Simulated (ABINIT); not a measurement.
Wanted: the native input for an ABINIT 10.8.3 (patched build) run.

```yaml
Task: single point
Functional: PBE
Potentials_or_basis: JTH PAW PBE v2.0
Cutoff: 707 eV
k_mesh: 9 × 9 × 9
Occupations: fermi-dirac, width 0.05 eV
Spin: no spin polarisation
Fine-grid_cutoff: 1306.15 eV
```

YN:

```xyz
2
Lattice="3.3549 0.0000 0.0000 -1.6774 2.9054 0.0000 0.0000 0.0000 3.0527" Properties=species:S:1:pos:R:3 pbc="T T T"
Y     1.6848    1.0084    0.0295
N    -0.0074    2.0137    1.5080
```

The cell was built by a generator and needn't be a form met in nature.

The cell isn't the ideal one: atoms moved at random, drawn with an rms of 0.05 Å.

The input as run:

run.abi

```
# Pseudopotentials
pp_dirpath "./"
pseudos "Y.GGA_PBE-JTH.xml, N.GGA_PBE-JTH.xml"

# Structure
acell 3.35489 3.3548875287 3.05272 Angstrom
rprim
     1.0000000000     0.0000000000     0.0000000000
    -0.4999988780     0.8660260516     0.0000000000
     0.0000000000     0.0000000000     1.0000000000
ntypat 2
znucl 39 7
natom 2
typat 1 2
xred
     0.6757360000     0.3470870000     0.0096590000
     0.3443230000     0.6930780000     0.4939820000
chkprim 0
chksymtnons 0
tolsym 1.0e-6

# Plane-wave basis
ecut 26.0
pawecutdg 48.0
pawxcdev 0

# k points
kptopt 1
ngkpt 9 9 9
nshiftk 1
shiftk 0.0 0.0 0.0

# Exchange and correlation
ixc 11

# Bands and occupations
nband 12
occopt 3
tsmear 0.05 eV

# SCF cycle
nstep 100
tolvrs 1.0e-9

# Output
iomode 3
prtwf 0
prteig 0
prtebands 0
enunit 2
prtden 1
prtvha 1
prtvclmb 1
prtpot 1
```

Potentials or basis: JTH PAW PBE v2.0.

Command:

```sh
$ abinit run.abi > log 2>&1
```

Results of the run:

```json
{
 "Pressure": "0.1 GPa",
 "Largest force": "0.142 eV/Å",
 "Band gap on the k mesh": "0.53 eV, indirect (least direct gap 0.54 eV)",
 "Valence electrons inside the program's atomic spheres": "Y 8.12; N 2.51"
}
```

Caveat: an odd mesh through Γ misses points on the zone boundary, where band edges often lie.

Wall time 3.1 min on 1 thread of Arm Neoverse V1 (shared host), peak memory 0.31 GiB.
